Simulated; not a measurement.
## Be5ZnO6: computed properties

The calculation used an electronic-structure code, DFT PBE, scalar-relativistic, plane waves, PAW.

Plane waves to 420 eV, a k mesh through Γ of 12×12×2 on the computed 12-atom cell and Gaussian smearing (0.02 eV); no spin polarisation.

The structure is relaxed at this level of theory with its symmetry kept, and needn't be the ground state of this composition.

```
CELL_PARAMETERS angstrom
2.64860 0.00000 0.00000
-1.32430 2.29375 0.00000
0.00000 0.00000 13.27181
ATOMIC_POSITIONS crystal
Be 0.33333 0.66667 0.81671
Be 0.66667 0.33333 0.65812
Be 0.00000 0.00000 0.50000
Be 0.33333 0.66667 0.34188
Be 0.66667 0.33333 0.18329
Zn 0.00000 0.00000 0.00000
O 0.00000 0.00000 0.73707
O 0.33333 0.66667 0.57904
O 0.66667 0.33333 0.42096
O 0.00000 0.00000 0.26293
O 0.33333 0.66667 0.10768
O 0.66667 0.33333 0.89232
```

```json
{"Space group": "P-3m1 (No. 164)", "Volume per atom": "6.72 Å³", "Formation energy from the elements' standard states (uncorrected)": "-2.004 eV/atom", "Kohn–Sham band gap": "3.97 eV", "Orbital (Löwdin) character of the top 1 eV of the valence band": "O 2p 93 %", "Orbital (Löwdin) character of the lowest 1 eV of the conduction band": "Zn 4s 46 %, O 2p 33 %, O 2s 13 %, unprojected 5 %"}
```

Another cell of Be5ZnO6 relaxed alike, in P31m, lies 0.47 eV/atom lower, so this cell isn't the stable form at this level.

The cell was found from a structure generator's guess, not taken from experiment. Kohn–Sham gaps at this level usually fall short of measured ones. Löwdin shares on free-atom orbitals overweight diffuse shells in the empty bands.

Wall time of the runs with 12 atoms in the input, where recorded: PBE cell relaxation (2 runs), 51 to 69 s each; PBE single point, 67 s. They ran on one thread of Intel Xeon at 2.5 GHz (Skylake/Cascade Lake). Launch command: `dft run input.yaml --threads 1 --pin off --max-ram 2560MiB --backend cpu --events-out ev --progress --plain --runs-dir out`. Each time covers all that its run computed. The hosts were shared, so the times are rough. The program was a development build.
